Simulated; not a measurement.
The cell is SbSCl (Janus 1T monolayer); cell and atoms were relaxed with r2SCAN. The sheet's in-plane cell has a = 3.917 Å, b = 3.917 Å (γ = 120.0°), and its outermost atoms lie 3.15 Å apart along the normal. Sb has 3 S at 2.66 Å and 3 Cl at 2.86 Å; S has 3 Sb at 2.66 Å; Cl has 3 Sb at 2.86 Å.

```cif
data_structure
_symmetry_space_group_name_H-M 'P 1'
_symmetry_Int_Tables_number 1
_cell_length_a 3.9165
_cell_length_b 3.9165
_cell_length_c 29.6064
_cell_angle_alpha 90.000
_cell_angle_beta 90.000
_cell_angle_gamma 120.000
_cell_volume 393.30
loop_
_atom_site_label
_atom_site_type_symbol
_atom_site_fract_x
_atom_site_fract_y
_atom_site_fract_z
_atom_site_occupancy
Sb1 Sb 0.00000 0.00000 0.30781 1
S1 S 0.33333 0.66667 0.35530 1
Cl1 Cl 0.66667 0.33333 0.24885 1
```
Periodic in the plane only; c spans the vacuum.

The questions ask for values computed with an electronic-structure code on this geometry. The calculation is non-magnetic, and the structure need not be a phase that has been made.

(1) Is there a gap with LDA, and of what kind?

(2) How does the gap change from LDA to PBE (12×12×1)?

(3) What does PBE+SOC give for the gap (12×12×1 mesh)?

(4) Estimate the gap with HSE06+SOC on 6×6×1.

(5) What does PBE0 give for the gap (6×6×1 mesh)?

(6) Order these levels by the gap that they give, smallest first.
A. LDA
B. PBE
C. PBE0
D. r2SCAN
E. HSE06
F. r2SCANh
G. r2SCAN0

## Answers

(1) The LDA gap is indirect, 1.28 eV (K–Γ (0.66 of the way from K) to Γ), below the direct gap of 1.77 eV at Γ.

(2) The PBE gap is indirect, 1.43 eV (K–Γ (0.70 of the way from K) to Γ), below the direct gap of 1.87 eV at Γ. The gap differs by +0.15 eV from LDA's.

(3) PBE+SOC gives an indirect gap of 1.34 eV, from K–Γ (0.66 of the way from K) to Γ; the least direct gap is 1.77 eV at Γ–M (0.17 of the way from Γ). Spin-orbit coupling itself accounts for -0.09 eV. The gap differs by +0.06 eV from LDA's.

(4) The HSE06+SOC gap is indirect, 1.97 eV (K–Γ (0.66 of the way from K) to Γ), below the direct gap of 2.43 eV at Γ. Spin-orbit coupling itself accounts for -0.09 eV. The gap differs by +0.69 eV from LDA's.

(5) The PBE0 gap is indirect, 2.72 eV (K–Γ (0.66 of the way from K) to Γ), below the direct gap of 3.18 eV at Γ. The gap differs by +1.44 eV from LDA's.

(6) A (1.28 eV), B (1.43 eV), D (1.66 eV), E (2.06 eV), F (2.14 eV), C (2.72 eV), G (2.88 eV).

Only the levels marked +SOC include spin-orbit coupling.

Where an edge lies off the special points, it is a point of the mesh or the k point where a search put PBE's edge or least direct gap, reused for the other functionals, whose own edges may lie a little apart; PBE's own value is read along its path and can be a few hundredths of an eV high.

The meshes of the hybrids are coarse, so their gaps aren't converged to the digits shown.

Cost: 11 timed runs behind this (inputs of 3 atoms) took 5.8 to 60 s of wall time each (median 18 s), on 2 threads of AMD EPYC 7R13 (Zen 3), plus one NVIDIA H100 GPU for 8 of the runs. For example: LDA single point, 6.9 s on 2 threads; r2SCAN relaxation, 10 s on one NVIDIA H100 GPU, with 2 threads; PBE relaxation, 11 s on one NVIDIA H100 GPU, with 2 threads; PBE0 single point, 27 s on one NVIDIA H100 GPU, with 2 threads; r2SCAN0 single point, 46 s on one NVIDIA H100 GPU, with 2 threads; r2SCANh single point, 49 s on one NVIDIA H100 GPU, with 2 threads. Each time covers all that its run computed. The hosts were shared, so the times are rough. The program was a development build.
